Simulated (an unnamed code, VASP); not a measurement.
# Two plane-wave programs on Si

Contents of INCAR:

```
SYSTEM = Si
ALGO     = Normal         ! electronic algorithm
EDIFF    = 1E-6           ! SCF threshold, eV
EDIFFG   = -0.04          ! ionic threshold
ENCUT    = 600            ! plane-wave cutoff, eV
GGA      = PE             ! functional
IBRION   = 2              ! ionic algorithm
ISIF     = 3              ! what is computed and relaxed
ISMEAR   = 0              ! smearing method
LASPH    = .TRUE.         ! aspherical terms in the spheres
LCHARG   = .FALSE.        ! write CHGCAR
LREAL    = .FALSE.        ! projectors in reciprocal space
LWAVE    = .FALSE.        ! write WAVECAR
NELM     = 100            ! most SCF steps
NSW      = 90             ! ionic steps
PREC     = Accurate       ! precision mode
SIGMA    = 0.1            ! smearing width, eV
```

The input KPOINTS:

```
k-points
0
G
  6 6 4
  0 0 0
```

Contents of POSCAR:

```
Si
1.0
    1.7126690100     -5.4329379470      0.0000000000
    1.7126690100      5.4329379470      0.0000000000
    0.0000000000      0.0000000000      4.5326225158
Si
4
Direct
    0.0980000000      0.9020000000      0.9100000000
    0.5980000000      0.4020000000      0.5900000000
    0.9020000000      0.0980000000      0.0900000000
    0.4020000000      0.5980000000      0.4100000000
```

Input for the unnamed code:

```yaml
crystal:
  lattice:
    - [1.71266901, -5.432937947, 0.0]
    - [1.71266901, 5.432937947, 0.0]
    - [0.0, 0.0, 4.5326225158]
  atoms:
    - { symbol: Si, position: [0.098, 0.902, 0.91] }
    - { symbol: Si, position: [0.598, 0.402, 0.59] }
    - { symbol: Si, position: [0.902, 0.098, 0.09] }
    - { symbol: Si, position: [0.402, 0.598, 0.41] }
basis:
  ecutwfc: 420
kpoints:
  mp_grid: { grid: [6, 6, 4] }
hamiltonian:
  xc: pbe
scf:
  occupations: { method: gaussian, width: 0.1 }
  lower_state_search: "off"
output:
  forces: true
  stress: true
  eigenvalues: true
relax:
  adjacent_minimum: "off"
  f_tol: 0.04
  max_steps: 70
  cell: { stress_tol: 0.4 }
```

Alike in both runs: task relaxation of cell and atoms; functional PBE; k mesh 6 × 6 × 4; occupations gaussian, width 0.1 eV; no spin polarisation.

```csv
,VASP,unnamed code
version,VASP 6.6.1,unnamed code
potentials or method,"VASP PAW PBE potentials, release 64 (Si)","scalar-relativistic, plane waves, PAW"
plane-wave cutoff (eV),600,420
valence electrons in the cell,16,16
```

The unnamed code gave:

| Item | Value |
| --- | --- |
| gap on the k mesh at the Fermi level, each at its own relaxed structure (eV) | none |
| relaxed volume (Å³/atom) | 16.98 |
| relaxed cell length with the largest relative difference (Å) | 3.745 |
| energy change over the relaxation (meV/atom) | -575 |

Task: Which values does VASP return?

Result: gap on the k mesh at the Fermi level, each at its own relaxed structure (eV): none; relaxed volume (Å³/atom): 16.91; relaxed cell length with the largest relative difference (Å): 3.739; energy change over the relaxation (meV/atom): -574.

A gap of «none» marks a metal or a gap that the smearing closes.

Caveats: the volume moved by over 15 %.
